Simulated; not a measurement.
**TiTe in a distorted rock-salt structure: Hubbard U from linear response**

Aim: see how the computed U of Ti in TiTe in a distorted rock-salt structure follows the conditions that the steps change.

Method: functionals named at each step; plane waves, U on orthogonalised atomic orbitals unless named otherwise, collinear spin, no spin–orbit coupling.

In doubt: warnings of the run leave room for a lower electronic state (in some of the runs), so energies may not be the lowest and differences between runs may mislead.

## Step 1: Set-up

Symmetry: R-3m, No. 166, trigonal system. Conventional cell: a = 4.147 Å, b = 4.147 Å, c = 10.043 Å, α = 90.00°, β = 90.00°, γ = 120.00°. Nearest to Ti lie 6 Te at 2.92 Å. Te has 6 Ti at 2.92 Å nearest. rocksalt prototype, lattice guessed from radii. Farther neighbours and most contacts between anions are not listed.

This cell was built for the study (rocksalt prototype, lattice guessed from radii), not taken from an experiment; the compound need not form in this structure.

The parent cell was relaxed beforehand under LDA with U = 3 eV on Ti d, ortho-atomic projectors, from parallel moments.

## Step 2: The reference order

The response depends on the magnetic state, so a state is chosen first, with a typed U.

3 starts were run under PBEsol with U = 2.94 eV on Ti d, ortho-atomic projectors; the lowest per atom is taken, and its run is shown. Energies are taken at zero occupation width.

Contents of input.yaml:

```yaml
crystal:
  lattice:
    - [-0.044275694, 5.820433294, 5.820433294]
    - [2.8880788, 2.8880788, 5.820433294]
    - [2.8880788, 5.820433294, 2.8880788]
  atoms:
    - { symbol: Ti, position: [0.0, 0.0, 0.0], spin: 1.0 }
    - { symbol: Ti, position: [0.5, 0.0, 0.0], spin: -1.0 }
    - { symbol: Te, position: [0.75, 0.5, 0.5] }
    - { symbol: Te, position: [0.25, 0.5, 0.5] }
magnetization:
  spin_polarized: true
kpoints:
  mp_grid: { grid: [8, 8, 8] }
hamiltonian:
  xc: pbesol
  hubbard:
    sites: [{ species: Ti, l: d, u_eff: 2.94 }]
    projectors: ortho-atomic
scf:
  occupations: { method: fermi_dirac, width: 0.05 }
output:
  eigenvalues: true
  write_density: true
  write_potential: true
  elf: true
  volumetric_format: npy
```

Command:

```sh
dft run input.yaml --threads 4 --pin off --max-ram 8192MiB --backend cpu --events-out ev --progress --plain --runs-dir out
```

Numbers of over 12 decimals in the logs are rounded to 6 here.

Output:

```text
basis.fft_grid_basis auto: the FFT boxes are laid along the combinations [[1, -1, 0], [0, 1, 0], [0, -1, 1]] of the cell's own vectors, 4.147, 7.111 and 4.147 Å long. The dense box has 30×48×30 points. Along the cell's own vectors, as sized, it would have 60×48×48, 3.20 times as many. Of the 12 symmetry operations that the crystal satisfies within crystal.symmetry.tolerance (time reversal apart; of a slab, those that [...]
Engine: dft, aarch64-unknown-linux-gnu
Pseudopotentials: kind: paw
Pseudopotential: Ti, paw, valence charge 12, recommended cutoff 420 eV (normal), Ti.paw
Pseudopotential: Te, paw, valence charge 16, recommended cutoff 420 eV (normal), Te.paw
Functional definition: PBEsol
  exchange = pbesol_x
  correlation = pbesol_c
Crystal: 4 atoms, lattice volume = 99.716 Å³
Basis set: ecut = 420 eV, 1925 PW (Γ), FFT grids on a1−a2, a2, −a2+a3
Bands: 35, of which v1, the nominal top of the filled ones, is band 28 counted from 1 (27 counted from 0)
Symmetry: 12 space group operations
Space group: R-3m (ITA 166), of the structure as read, at distance tolerance 4.6e-5 Å
Magnetic group: BNS 166.102 (UNI 1332), of the structure as read, at distance tolerance 4.6e-5 Å
k-points: 65 of 512
Non-local potential: Ti, projectors of the file, l = 0: 3, l = 1: 2, l = 2: 3, l = 3: 1
Non-local potential: Te, projectors of the file, l = 0: 2, l = 1: 2, l = 2: 2, l = 3: 2
PAW form: soft (Blöchl's): semilocal exchange-correlation on the pseudo side does not see the compensation charge
[...]
Magnetization: 0.0000 μB (28.0000 up, 28.0000 down)
Absolute magnetization: 4.1831 μB (∫|ρ↑−ρ↓|, with the PAW one-centre terms)
Spin contamination: 1.9875 ħ² per cell (⟨S²⟩ above its minimum at these occupations)
Per-site moments (μB) at R_I (Å): [(1.683525, 1.205048), (-1.683525, 1.205048), (-8.380277559494299e-17, 1.205048), (3.2337576595180336e-17, 1.205048)]
Free energy (F): -18748.890120 eV
Harris-Foulkes:  -18748.890120 eV  (|F-HF|=9.55e-9)
Internal energy: -18748.890120 eV  (E = F + TS)
E sigma→0 (E₀):  -18748.890120 eV
Fermi energy:    11.389285 eV
--- Per-component energies (eV) ---
  E_band       = -826.681241
  E_kinetic    = 907.693029
  E_local      = -4140.764485  (includes V_loc(G=0)·N_el)
  E_nonlocal   = -585.670223
  E_hartree    = 2278.251844
  E_xc         = -439.673977
  E_vxc        = -450.773971  (∫ρ·V_xc dr)
  E_hubbard    = 2.306930  (on-site DFT+U / exact-exchange correction)
  E_vhub       = -3.542074  (the Hubbard potential's part of the band-sum identity)
  E_paw        = -11220.642999  (= ΣΔE_a)
  E_vpaw       = -1110.130074  (= ΣTr[D̂ρ^β])
  E_aug_tail   = -0.000145  (compensation charges beyond the density's cutoff)
  E_ewald      = -5551.418494
  E_core_change = 1.028399  (= ΣΔE_core)
  E_smearing   = -0.000000  (= −TS)
  E_closure    = 0.000000  (closes the sum)
  Σ components = -18748.890120   (vs F -18748.890120, Δ=0.00e0)
--- Band table (eV; the first three rows and the last of 130) ---
  k-point 0 ↑: bands = [... 24 lower, 9.4611, 10.2901, 10.2901, 10.3959, 12.1756, 12.3700, 12.3700, 13.5711, ... 3 higher]
  k-point 1 ↑: bands = [... 24 lower, 9.2409, 9.8954, 9.9473, 10.2369, 12.3033, 12.7528, 12.8662, 13.3623, ... 3 higher]
  k-point 2 ↑: bands = [... 24 lower, 8.7740, 9.2760, 9.6898, 10.2770, 12.4423, 12.9768, 13.1930, 13.6038, ... 3 higher]
  k-point 64 ↓: bands = [... 24 lower, 9.3161, 9.3161, 9.6262, 9.6262, 12.2516, 12.9531, 13.6290, 13.6290, ... 3 higher]
Occupation matrices written to <dir>
[key lines of the parts left out:]
SCF converged after 21 iterations
```

It took 55 s on 4 threads of Arm Neoverse V2, shared host; peak memory 2.6 GiB.

Reading the cycles: dr2 is the Hartree energy of the density residual (eV), the measure of convergence; HF is the Harris–Foulkes estimate of the energy, which meets the free energy F at convergence.

| start | atoms | final state | energy (meV an atom) |
| --- | --- | --- | --- |
| parallel + | 2 | ferromagnetic | 18.2 |
| compensated q=(1/2,1/2,1/2) +− | 4 | antiferromagnetic | 0.0 |
| compensated q=(0,1/2,1/2) +− | 4 | antiferromagnetic | 8.6 |

Spin moment in the sphere by atom:

| atom | spin moment in the sphere (μB) |
| --- | --- |
| Ti1 | 1.68 |
| Ti2 | -1.68 |
| Te3 | 0.00 |
| Te4 | 0.00 |

Spin density of the compensated q=(1/2,1/2,1/2) +− start:

Spin density in the ac plane at fractional y = 0.000, with atoms of Ti within 0.2 Å of it.

Ten even steps from '0' (-1.4 e/Å³) to '9' (1.3 e/Å³), each cell a mean:
```
99865555544201345555557
68875555554421234555555
56876555555542234455555
55676555555554334455555
55566555555555444445555
55555555555555544445555
55555555555555554445555
55555555555555555555555
55555555555555555555555
55555555555555555555555
55555555555555555555555
55555455555555555555555
55555444555555555555555
55555444455555555555555
55555444345555555556655
55555444234555555556765
55555544212455555556886
65555554310244555556799
97655555431013455555689
```
Columns run along a (8.2 Å), rows up along c (7.1 Å). Atoms in or near the plane, at fractional coordinates: Ti at (0.00, 0.00), Ti at (0.50, 0.00).

## Step 3: PBE, q-mesh 2×2×2, from U = 1.5 eV

The response is now measured on a state that already has a U. Where the value that comes out equals the one put in, U is self-consistent.

Contents of input.yaml:

```yaml
crystal:
  lattice:
    - [-0.044275694, 5.820433294, 5.820433294]
    - [2.8880788, 2.8880788, 5.820433294]
    - [2.8880788, 5.820433294, 2.8880788]
  atoms:
    - { symbol: Ti, position: [0.0, 0.0, 0.0], spin: 1.9 }
    - { symbol: Ti, position: [0.5, 0.0, 0.0], spin: -1.9 }
    - { symbol: Te, position: [0.75, 0.5, 0.5] }
    - { symbol: Te, position: [0.25, 0.5, 0.5] }
magnetization:
  spin_polarized: true
kpoints:
  mp_grid: { grid: [6, 6, 6] }
hamiltonian:
  xc: pbe
  hubbard:
    sites: [{ species: Ti, l: d, u_eff: linear-response, starting_u: 1.5 }]
    projectors: ortho-atomic
    lr: { qmesh: [2, 2, 2] }
scf:
  occupations: { method: fermi_dirac, width: 0.05 }
output:
  eigenvalues: true
```

Output:

```text
[...]
davidson cushion auto → off  (block headroom 8 ≥ Hubbard manifold empty extent 8; pin scf.eigensolver.cushion to override)
LR-U cycle 1: input U_eff = [1.500, 1.500] eV
Crystal: 4 atoms, lattice volume = 99.716 Å³
Basis set: ecut = 420 eV, 1925 PW (Γ), FFT grids on a1−a3, a2−a3, a3
Bands: 36, of which v1, the nominal top of the filled ones, is band 28 counted from 1 (27 counted from 0)
Symmetry: 12 space group operations
[...]
k-points: 32 of 216
[...]
Starting moments: Σ|m| = 3.8 μB on 2 of 4 sites
[...]
SCF iter  26: F=-18958.819867 eV  HF=-18958.819867 eV  |F-HF|=7.28e-12  |Δ(HF+E_count)|=  2.91e-11  Δρ=2.59e-8 (↑2.59e-8 ↓2.59e-8)  dr2=2.21e-12  dr2_m=5.82e-14  M=0.000 μB ∫|m|=4.030 μB  ethr=1.00e-12  ⟨swp⟩=2.0  Hψ=2052  notcnv=0
SCF 1 converged in 26 iterations: F = -18958.819867 eV  dr2 = 2.21e-12
[...]
LR-U reference ψ shed before the perturbed-orbit SCFs — 0.07 GiB of wavefunction and exchange-operator storage released
NSCF: frozen V_eff on 32 k-points
[...]
DFPT response loops at q = (0, 0, -0.5) (fractional): preconditioner auto → Kerker (q_TF=auto, 2.478 Å⁻¹) (partly filled bands, converged f_vac=0.000); β = 1.00, the filter's whole step (`scf.mixing.beta` (0.30) is not read by the response loops under this deck's `scf.mixing.preconditioner`; to damp them name `kerker` or `kerker_dos`, under which they read `scf.mixing.beta`, and type it under 1.00, their step now; both keys bind the ground state too); Broyden in place of MSR1
[...]
LR-U cycle 1: largest |computed − input| of the U and V asked for = 2.3527 eV
LR-U result after 1 cycle(s), on the 2×2×2 q mesh at shift [0, 0, 0]:
  orbit [0]: n₀ = 2.8585, χ₀ = -0.4438 eV⁻¹, χ = -0.1632 eV⁻¹, U = 3.853 eV, projected Ū = 3.853 eV over the magnetic orbit of site 0 (written back: yes)
[...]
q = [0.0000, 0.0000, 0.0000], weight 0.1250: sites [0] shifted on 32 pairs of k-points with 36 bands, 7 passes, the loops' stops and last bands leave some 5.9e-5 eV⁻¹ in χ
[...]
spin-set hold released at iteration 19 (site moments' squared step at or under half its running peak, from the soft ceiling on): the magnetisation degrees of freedom join the quasi-Newton model from the next iteration; the mixer history was flushed
[...]
SCF 2 converged in 25 iterations: F = -18956.942410 eV  dr2 = 6.98e-8
Symmetry: 4 space group operations
k-points: 68 of 216
[...]
SCF 3 converged in 4 iterations: F = -18956.942410 eV  dr2 = 6.12e-9
[...]
SCF converged after 25 iterations
Magnetization: 0.0000 μB (28.0000 up, 28.0000 down)
Absolute magnetization: 4.1799 μB (∫|ρ↑−ρ↓|, with the PAW one-centre terms)
[...]
Per-site moments (μB) at R_I (Å): [(1.704812, 1.205048), (-1.704812, 1.205048), (-1.430657500523146e-17, 1.205048), (-3.6729881154465066e-17, 1.205048)]
Free energy (F): -18956.942410 eV
[...]
Internal energy: -18956.942410 eV  (E = F + TS)
E sigma→0 (E₀):  -18956.942410 eV
Fermi energy:    11.615316 eV
[...]
--- Band table (eV; the first three rows and the last of 64) ---
  k-point 0 ↑: bands = [... 24 lower, 9.1375, 10.4578, 10.4578, 10.5633, 12.7600, 12.8342, 12.8342, 13.9352, ... 4 higher]
  k-point 1 ↑: bands = [... 24 lower, 8.9662, 9.5781, 9.9512, 10.2600, 12.9251, 13.3755, 13.4979, 13.7916, ... 4 higher]
  k-point 2 ↑: bands = [... 24 lower, 8.7357, 9.1349, 9.2761, 10.1795, 12.9093, 13.3976, 13.4847, 13.9522, ... 4 higher]
  k-point 31 ↓: bands = [... 24 lower, 9.5434, 9.5434, 9.5459, 9.5459, 12.7933, 13.4053, 14.0221, 14.0221, ... 4 higher]
Occupation matrices written to <dir>
```

Elapsed: 1.8 min, on 4 threads; peak memory 1.4 GiB; 6.9 min of CPU time.

Bare and screened response, and U:

| site | electrons | χ₀ (1/eV) | χ (1/eV) | U (eV) |
| --- | --- | --- | --- | --- |
| Ti1 | 2.858 | -0.4438 | -0.1632 | 3.85 |
| Ti2 | 2.858 | -0.4438 | -0.1632 | 3.85 |

For Ti1 the on-site elements alone give 1/χ₀ − 1/χ = 3.87 eV, the inverses of the full matrices 3.82 eV, and the program reports 3.85 eV, after an interpolation towards a dense mesh that it makes on unshifted meshes and on single cells of several shells. The state, moments and gap printed next belong to the closing SCF at this U.

Read from the output:

```yaml
magnetization: 0 μB
final_state: antiferromagnetic
largest_moment: 1.705 μB
```

U on Ti is 3.85 eV.

## Step 4: PBE, q-mesh 2×2×2, from U = 3 eV

The response is now measured on a state that already has a U. Where the value that comes out equals the one put in, U is self-consistent.

input.yaml: that of step 3 with these lines changed.

```diff
@@ -17,3 +17,3 @@
   hubbard:
-    sites: [{ species: Ti, l: d, u_eff: linear-response, starting_u: 1.5 }]
+    sites: [{ species: Ti, l: d, u_eff: linear-response, starting_u: 3.0 }]
     projectors: ortho-atomic
```

Output:

```text
[...]
LR-U cycle 1: input U_eff = [3.000, 3.000] eV
Crystal: 4 atoms, lattice volume = 99.716 Å³
Basis set: ecut = 420 eV, 1925 PW (Γ), FFT grids on a1−a3, a2−a3, a3
Bands: 36, of which v1, the nominal top of the filled ones, is band 28 counted from 1 (27 counted from 0)
Symmetry: 12 space group operations
[...]
k-points: 32 of 216
[...]
Starting moments: Σ|m| = 3.8 μB on 2 of 4 sites
[...]
SCF iter  27: F=-18957.562531 eV  HF=-18957.562531 eV  |F-HF|=7.28e-12  |Δ(HF+E_count)|=  4.37e-11  Δρ=3.59e-8 (↑3.59e-8 ↓3.59e-8)  dr2=3.15e-12  dr2_m=2.85e-13  M=0.000 μB ∫|m|=4.151 μB  ethr=1.00e-12  ⟨swp⟩=2.1  Hψ=2051  notcnv=0
SCF 1 converged in 27 iterations: F = -18957.562531 eV  dr2 = 3.15e-12
[...]
LR-U cycle 1: largest |computed − input| of the U and V asked for = 0.5872 eV
LR-U result after 1 cycle(s), on the 2×2×2 q mesh at shift [0, 0, 0]:
[...]
SCF 2 converged in 28 iterations: F = -18957.129747 eV  dr2 = 1.04e-8
Symmetry: 4 space group operations
k-points: 68 of 216
[...]
SCF 3 converged in 4 iterations: F = -18957.129747 eV  dr2 = 1.47e-8
SCF converged after 28 iterations
an eigenvalue changed by more than its tolerance at an iteration that met the thresholds in force, so the SCF went on 2 times, its first undamped step at iteration 27: the last check found none over its tolerance
Magnetization: 0.0000 μB (28.0000 up, 28.0000 down)
Absolute magnetization: 4.1735 μB (∫|ρ↑−ρ↓|, with the PAW one-centre terms)
[...]
Per-site moments (μB) at R_I (Å): [(1.699459, 1.205048), (-1.699459, 1.205048), (9.323096074233824e-17, 1.205048), (-1.4438691943067704e-16, 1.205048)]
Free energy (F): -18957.129747 eV
[...]
Internal energy: -18957.129747 eV  (E = F + TS)
E sigma→0 (E₀):  -18957.129747 eV
Fermi energy:    11.580796 eV
[...]
--- Band table (eV; the first three rows and the last of 64) ---
  k-point 0 ↑: bands = [... 24 lower, 9.2113, 10.4470, 10.4470, 10.5519, 12.6533, 12.7513, 12.7513, 13.9318, ... 4 higher]
  k-point 1 ↑: bands = [... 24 lower, 9.0030, 9.6507, 9.9256, 10.2717, 12.8242, 13.3071, 13.4279, 13.7136, ... 4 higher]
  k-point 2 ↑: bands = [... 24 lower, 8.7203, 9.1489, 9.3394, 10.2374, 12.8349, 13.3289, 13.4121, 13.8857, ... 4 higher]
  k-point 31 ↓: bands = [... 24 lower, 9.5137, 9.5137, 9.5573, 9.5573, 12.7027, 13.3297, 13.9669, 13.9669, ... 4 higher]
Occupation matrices written to <dir>
```

The job ended after 97 s (4 threads; peak memory 1.4 GiB).

Site by site:

| site | electrons | χ₀ (1/eV) | χ (1/eV) | U (eV) |
| --- | --- | --- | --- | --- |
| Ti1 | 2.762 | -0.2810 | -0.1398 | 3.59 |
| Ti2 | 2.762 | -0.2810 | -0.1398 | 3.59 |

For Ti1 the on-site elements alone give 1/χ₀ − 1/χ = 3.60 eV, the inverses of the full matrices 3.57 eV, and the program reports 3.59 eV, after an interpolation towards a dense mesh that it makes on unshifted meshes and on single cells of several shells. The state, moments and gap printed next belong to the closing SCF at this U.

Read from the output:

```yaml
magnetization: 0 μB
final_state: antiferromagnetic
largest_moment: 1.699 μB
```

U on Ti is 3.59 eV here against 3.85 eV (-7 %) in the run that differs in the starting U alone (PBE, q-mesh 2×2×2, from U = 1.5 eV), at 0.91 times its CPU time.

## Step 5: PBE, q-mesh 2×2×2, isotropic strain to volume × 1.08

A change of volume alters both the overlap and the screening, so U need not stay put.

The cell differs from that of the last finished run.

input.yaml, the sections that differ from step 4:

```yaml
crystal:
  lattice:
    - [-0.0454262231, 5.9716805592, 5.9716805592]
    - [2.9631271681, 2.9631271681, 5.9716805592]
    - [2.9631271681, 5.9716805592, 2.9631271681]
  atoms:
    - { symbol: Ti, position: [0.0, 0.0, 0.0], spin: 1.9 }
    - { symbol: Ti, position: [0.5, 0.0, 0.0], spin: -1.9 }
    - { symbol: Te, position: [0.75, 0.5, 0.5] }
    - { symbol: Te, position: [0.25, 0.5, 0.5] }
hamiltonian:
  xc: pbe
  hubbard:
    sites: [{ species: Ti, l: d, u_eff: linear-response }]
    projectors: ortho-atomic
    lr: { qmesh: [2, 2, 2] }
# magnetization, kpoints, scf, output: as in step 4
```

Output:

```text
[...]
LR-U cycle 1: input U_eff = [0.000, 0.000] eV
Crystal: 4 atoms, lattice volume = 107.693 Å³
Basis set: ecut = 420 eV, 2117 PW (Γ), FFT grids on a1−a3, a2−a3, a3
Bands: 36, of which v1, the nominal top of the filled ones, is band 28 counted from 1 (27 counted from 0)
Symmetry: 12 space group operations
[...]
k-points: 32 of 216
[...]
k-point 1 ↑: bands = [... 24 lower, 7.9747, 8.2747, 8.9488, 9.1411, 12.0655, 12.3743, 12.4821, 12.8245, ... 4 higher]
  k-point 2 ↑: bands = [... 24 lower, 7.7931, 7.7977, 8.3443, 8.9718, 11.9387, 12.3646, 12.4882, 12.9623, ... 4 higher]
  k-point 31 ↓: bands = [... 24 lower, 8.5232, 8.5232, 8.5972, 8.5972, 11.8823, 12.4430, 12.8839, 12.8839, ... 4 higher]
Occupation matrices written to <dir>
[key lines of the parts left out:]
SCF converged after 19 iterations
Magnetization: 0.0000 μB (28.0000 up, 28.0000 down)
Free energy (F): -18956.825653 eV
Fermi energy:    10.432711 eV
```

Run time: 1.8 min. Hardware: 4 threads; peak memory 1.5 GiB; 7 min of CPU time.

Bare and screened response, and U:

| site | electrons | χ₀ (1/eV) | χ (1/eV) | U (eV) |
| --- | --- | --- | --- | --- |
| Ti1 | 2.905 | -3.682 | -0.2145 | 4.39 |
| Ti2 | 2.905 | -3.682 | -0.2145 | 4.39 |

For Ti1 the on-site elements alone give 1/χ₀ − 1/χ = 4.39 eV, the inverses of the full matrices 4.27 eV, and the program reports 4.39 eV, after an interpolation towards a dense mesh that it makes on unshifted meshes and on single cells of several shells. The state, moments and gap printed next belong to the closing SCF at this U.

Read from the output:

| Quantity | Value |
| --- | --- |
| magnetization | 0 μB |
| final state | antiferromagnetic |
| largest moment | 1.753 μB |

U on Ti is 4.39 eV. No earlier run differs from this one in a single respect, so no shift is read off.

## Step 6: PBEsol, q-mesh 2×2×2

U mends what the functional lacks, so it depends on the functional.

input.yaml, the sections that differ from step 5:

```yaml
crystal:
  lattice:
    - [-0.044275694, 5.820433294, 5.820433294]
    - [2.8880788, 2.8880788, 5.820433294]
    - [2.8880788, 5.820433294, 2.8880788]
  atoms:
    - { symbol: Ti, position: [0.0, 0.0, 0.0], spin: 1.9 }
    - { symbol: Ti, position: [0.5, 0.0, 0.0], spin: -1.9 }
    - { symbol: Te, position: [0.75, 0.5, 0.5] }
    - { symbol: Te, position: [0.25, 0.5, 0.5] }
hamiltonian:
  xc: pbesol
  hubbard:
    sites: [{ species: Ti, l: d, u_eff: linear-response }]
    projectors: ortho-atomic
    lr: { qmesh: [2, 2, 2] }
# magnetization, kpoints, scf, output: as in step 5
```

Output:

```text
[...]
LR-U cycle 1: input U_eff = [0.000, 0.000] eV
Crystal: 4 atoms, lattice volume = 99.716 Å³
Basis set: ecut = 420 eV, 1925 PW (Γ), FFT grids on a1−a3, a2−a3, a3
Bands: 36, of which v1, the nominal top of the filled ones, is band 28 counted from 1 (27 counted from 0)
Symmetry: 12 space group operations
[...]
k-points: 32 of 216
[...]
k-point 1 ↑: bands = [... 24 lower, 8.8450, 9.3756, 9.8650, 10.1288, 12.9115, 13.3238, 13.4404, 13.7553, ... 4 higher]
  k-point 2 ↑: bands = [... 24 lower, 8.6266, 8.9176, 9.1518, 9.9845, 12.8464, 13.3247, 13.4250, 13.9093, ... 4 higher]
  k-point 31 ↓: bands = [... 24 lower, 9.4387, 9.4387, 9.4801, 9.4801, 12.7479, 13.3620, 13.9208, 13.9208, ... 4 higher]
Occupation matrices written to <dir>
[key lines of the parts left out:]
SCF converged after 22 iterations
Magnetization: 0.0000 μB (28.0000 up, 28.0000 down)
Free energy (F): -18747.836428 eV
Fermi energy:    11.489756 eV
```

Elapsed: 1.8 min, on 4 threads; peak memory 1.4 GiB; 7.2 min of CPU time.

Site by site:

| site | electrons | χ₀ (1/eV) | χ (1/eV) | U (eV) |
| --- | --- | --- | --- | --- |
| Ti1 | 2.984 | -3.313 | -0.2128 | 4.39 |
| Ti2 | 2.984 | -3.313 | -0.2128 | 4.39 |

For Ti1 the on-site elements alone give 1/χ₀ − 1/χ = 4.40 eV, the inverses of the full matrices 4.28 eV, and the program reports 4.39 eV, after an interpolation towards a dense mesh that it makes on unshifted meshes and on single cells of several shells. The state, moments and gap printed next belong to the closing SCF at this U.

Numbers from this step:

```
magnetization  : 0 μB
final state    : antiferromagnetic
largest moment : 1.716 μB
```

U on Ti is 4.39 eV. No earlier run differs from this one in a single respect, so no shift is read off.

(Part 1 of 3 ends here.)

[Logs and program files are shortened in this print: banners, set-up blocks, solver, clock and traceback lines can be left out without a mark of their own.]

[Logs are printed without paths, hosts, clocks, repeated set-up lines and the standing remarks that a program may print on its own settings, such as how far it seeks lower states.]

[Hosts, paths, dates, database ids (printed as entryN), source tags and the programs' standing remarks are cut or masked in the printed files.]

[Where a cell is said to come from a database of computed structures, the database is the Materials Project.]
